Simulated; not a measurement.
LaP (CsCl type), DFT, PBE, all-electron LAPW, scalar-relativistic, on 1 thread of Arm Neoverse V1 (shared host).

Command: `dft run input.yaml --threads 1 --pin off --max-ram 2048MiB --backend cpu --events-out ev --progress --plain --runs-dir out`

```yaml
crystal:
  lattice:
    - [3.3081422057, 0.0, 0.0]
    - [0.0, 3.3081422057, 0.0]
    - [0.0, 0.0, 3.3081422057]
  atoms:
    - { symbol: La, position: [0.0, 0.0, 0.0] }
    - { symbol: P, position: [0.5, 0.5, 0.5] }
kpoints:
  mp_grid: { grid: [11, 11, 11] }
scf:
  occupations: { method: fermi_dirac, width: 0.08 }
hamiltonian:
  xc: pbe
  pseudopotentials: { kind: all_electron, lapw: { basis_error: 0.001 } }
output:
  forces: true
  stress: true
  eigenvalues: true
  populations: true
```

(1) How large is the problem that the program sets up?

(2) About how long does it take?

## Answers

(1) 56 irreducible k-points, 179 plane waves at Γ, 26 bands.

(2) 11 s of wall time for 9 SCF iterations. Times on shared machines scatter by tens of per cent.
